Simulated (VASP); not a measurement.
# BAs: GW band gap, scheme by scheme

BAs, F-43m (no. 216), 2 atoms in the cell. PBE, GW; PAW potentials As_GW, B_GW (PBE set).

| GW scheme | Iterations | Frequency points | Quasiparticle gap on the mesh (eV) | Gap of the starting point on the mesh (eV) | Quasiparticle gap at the zone centre (eV) | Starting gap at the zone centre (eV) | Correction of the gap between the band edges on the mesh (eV) |
|---|---|---|---|---|---|---|---|
| G0W0 low-scaling | 1 | 12 | 1.90 | 1.41 | 4.06 | 3.26 | 0.48 |
| G0W0 | 1 | 96 | 1.92 | 1.41 | 4.09 | 3.26 | 0.51 |
| evGW | 4 | 96 | 2.11 | 1.41 | 4.32 | 3.26 | 0.70 |
| QSGW | 5 | 96 | 2.34 | 1.41 | 4.60 | 3.26 | 0.93 |

Limits: the gaps are those between levels on the mesh, so a band edge that lies off it isn't seen.

## Input of the first row

INCAR.step1:
```
SYSTEM = BAs
PREC = Accurate
ENCUT = 400
ISMEAR = 0
SIGMA = 0.05
LASPH = .TRUE.
LREAL = .FALSE.
GGA = PE
ALGO = Normal
EDIFF = 1E-8
NELM = 150
LWAVE = .TRUE.
LCHARG = .FALSE.
KPAR = 4
```

INCAR.step2, as INCAR.step1 but for:
```
- ALGO = Normal
- NELM = 150
+ ALGO = Exact
+ NELM = 1
+ ISTART = 1
+ NBANDS = 180
+ LOPTICS = .TRUE.
```

INCAR.step3:
```
SYSTEM = BAs
PREC = Accurate
ENCUT = 400
ISMEAR = 0
SIGMA = 0.05
LASPH = .TRUE.
LREAL = .FALSE.
GGA = PE
ALGO = G0W0R
NBANDS = 180
NBANDSGW = 8
ENCUTGW = 200
NOMEGA = 12
PRECFOCK = Fast
ISTART = 1
LWAVE = .FALSE.
LCHARG = .FALSE.
MAXMEM = 1800
LFOCKSTD = .TRUE.
```

KPOINTS:
```
k-points
0
Gamma
  4 4 4
```

POSCAR:
```
BAs
1.0
    0.0000000000      2.3885000000      2.3885000000
    2.3885000000      0.0000000000      2.3885000000
    2.3885000000      2.3885000000      0.0000000000
As B
1 1
Direct
    0.7500000000      0.7500000000      0.7500000000
    0.0000000000      0.0000000000      0.0000000000
```

Commands (each step's output is kept before the next begins):
```
cat potpaw_PBE.64/As_GW/POTCAR potpaw_PBE.64/B_GW/POTCAR > POTCAR
cp INCAR.step1 INCAR
mpirun -np 4 vasp_std > vasp.out
cp INCAR.step2 INCAR
mpirun -np 4 vasp_std > vasp.out
cp INCAR.step3 INCAR
mpirun -np 4 vasp_std > vasp.out
```

Changes of the last row against the first:
```
(step 3)
- ALGO = G0W0R
- NBANDSGW = 8
- NOMEGA = 12
- MAXMEM = 1800
- LFOCKSTD = True
+ ALGO = QPGW
+ NBANDSGW = 14
+ NOMEGA = 96
+ NELMGW = 5
+ OMEGAMAX = 20
+ LOPTICS = True
+ LPEAD = True
+ KPAR = 4
```

VASP 6.6.1 took 234 s on 4 cores (Intel Xeon Platinum 8559C (Emerald Rapids)), a shared host.
